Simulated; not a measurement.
BP (wurtzite), relaxed with r2SCAN in a PAW code. Space group P6_3mc (No. 186), hexagonal; conventional cell a = 3.191 Å, c = 5.295 Å, 11.67 Å³ an atom. B is surrounded by 4 P at 1.96–1.98 Å; P is surrounded by 4 B at 1.96–1.98 Å.

The axes x, y and z are those of this cell:
```
B P
1.0
     3.19081    0.00000    0.00000
    -1.59541    2.76333    0.00000
     0.00000    0.00000    5.29537
B P
2 2
Direct
  0.33333 0.66667 0.00043
  0.66667 0.33333 0.50043
  0.33333 0.66667 0.37457
  0.66667 0.33333 0.87457
```

Unstrained: The PBE gap is indirect, 1.038 eV (Γ to K), below the direct gap of 2.745 eV at Γ. The r2SCAN gap is indirect, 1.192 eV (Γ to K), below the direct gap of 2.902 eV at Γ. HSE06 gives an indirect gap of 1.701 eV, from Γ to K; the least direct gap is 3.625 eV at Γ. Meshes: PBE 12×12×6, r2SCAN 12×12×6, HSE06 6×6×4. Strains are changes of length per length. After each strain the atoms were relaxed again with r2SCAN within the symmetry that the strain leaves, so tilts or polar shifts that break it weren't tested; points keep the names that they have in the unstrained zone. Spin-unpolarised throughout. Whether this structure exists isn't addressed.

Task: Apply biaxial +4.89 % in x and y, z held. How far does the gap move, against the unstrained cell?

Result: PBE: the gap goes from 1.038 to 1.033 eV (-0.005 eV); the edges move from Γ → K to Γ → M; with r2SCAN the top three valence levels at Γ, grouped 2+1 from the top over 468 meV, become 2+1 over 246 meV. r2SCAN: the gap goes from 1.192 to 1.189 eV (-0.003 eV); the edges move from Γ → K to Γ → M. HSE06: the gap goes from 1.701 to 1.731 eV (+0.030 eV); the edges move from Γ → K to Γ → M. The r2SCAN energy rises by 75.2 meV an atom.

The meshes of the hybrids are coarse, so their gaps aren't converged to the digits shown.

The splittings at Γ are without spin-orbit coupling, which regroups them where it is of like size or larger.

Wall time of the runs with 4 atoms in the input: PBE single point (2 runs), 2.1 to 9.6 s each; r2SCAN single point (2 runs), 4.6 to 17 s each; HSE06 single point (2 runs), 24 s to 2.9 min each. They ran on 2 to 4 threads (processor not recorded). Launch command of the longest: `dft run input.yaml --threads 2 --pin off --max-ram 2211MiB --backend cpu --events-out ev --progress --plain --runs-dir out`. The times give a sense of scale, and aren't a controlled comparison. The program was a development build.
